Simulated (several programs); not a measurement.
**BAs (honeycomb monolayer) from semi-empirical methods to plane-wave DFT**

A free-standing honeycomb monolayer of BAs, relaxed with r2SCAN in the unnamed code, was computed with several methods. The sheet's in-plane cell has a = 3.366 Å, b = 3.366 Å (γ = 120.0°), and its outermost atoms lie 0.00 Å apart along the normal. B is surrounded by 3 As at 1.94 Å; As is surrounded by 3 B at 1.94 Å. The cell comes from a prototype generator: it can be a known phase or a hypothetical one. Spin polarisation is off.

```cif
data_structure
_symmetry_space_group_name_H-M 'P 1'
_symmetry_Int_Tables_number 1
_cell_length_a 3.3657
_cell_length_b 3.3657
_cell_length_c 24.6000
_cell_angle_alpha 90.000
_cell_angle_beta 90.000
_cell_angle_gamma 120.000
_cell_volume 241.33
loop_
_atom_site_label
_atom_site_type_symbol
_atom_site_fract_x
_atom_site_fract_y
_atom_site_fract_z
_atom_site_occupancy
B1 B 0.33333 0.66667 0.33333 1
As1 As 0.66667 0.33333 0.33334 1
```
The sheet repeats along a and b alone.

Gaps and times are for a single point on this cell. Times are rough, from shared hosts (AMD EPYC 7R13 Processor; Arm Neoverse V1; NVIDIA H100 80GB HBM3), and each method has its own mesh and cell size. A dagger marks a closed or tiny gap in a crystal that DFT finds insulating: a failure of the method or a wrong SCF state. PM6 (MOPAC), PM7 (MOPAC), GFN1-xTB (tblite), GFN2-xTB (tblite) treat a cluster of cells at its zone centre, which samples few k points: where these miss a band edge, the gap comes out too large for that reason alone. Gaps from k meshes are read at a limited set of points (mesh, symmetry points, PBE's band edges), so each method's own least gap may be somewhat smaller. xTB and the PM methods were fitted mostly to molecules, and can miss a solid's gap by electronvolts. Minimal bases can be far off for gaps. Times of the plane-wave ladder aren't listed, since it ran on unlike processors and cards. GLLB-SC's gap includes the derivative discontinuity. d marks a direct gap, i an indirect one (no mark: not told apart), a dash a value that wasn't computed or didn't pass its checks.

```
                              method              kind  gap (eV)  atoms computed  processor time
                         PM6 (MOPAC)    semi-empirical      3.36         cluster               –
                         PM7 (MOPAC)    semi-empirical      2.58         cluster               –
                   GFN1-xTB (tblite)     tight binding     0.28†         cluster               –
                   GFN2-xTB (tblite)     tight binding      0.35         cluster               –
light PBE (260 eV and a coarse mesh)  light plane-wave    0.75 d               2           2.5 s
              PBE/single zeta (GPAW)       small basis    0.73 d               2               –
                                 LDA         semilocal    0.74 d               2               –
                             PBE+SOC         semilocal    0.75 d               2               –
                                 PBE         semilocal    0.75 d               2               –
                      GLLB-SC (GPAW)   model potential      1.37               2               –
                        Hartree-Fock    exact exchange    5.95 d               2               –
                                PBE0            hybrid    1.74 d               2               –
                             LC-ωPBE            hybrid    4.91 d               2               –
                           HSE06+SOC            hybrid    1.15 d               2               –
                              r2SCAN         semilocal    0.98 d               2               –
                               HSE06            hybrid    1.15 d               2               –
```

Against HSE06 (1.15 eV) and with closed or daggered gaps left aside, the nearest gap at the points sampled is that of HSE06+SOC (0.00 eV) and the farthest that of Hartree-Fock (+4.80 eV). HSE06 is only a yardstick of convenience, and nearness to it can be luck.

Only the rows marked +SOC include spin-orbit coupling.
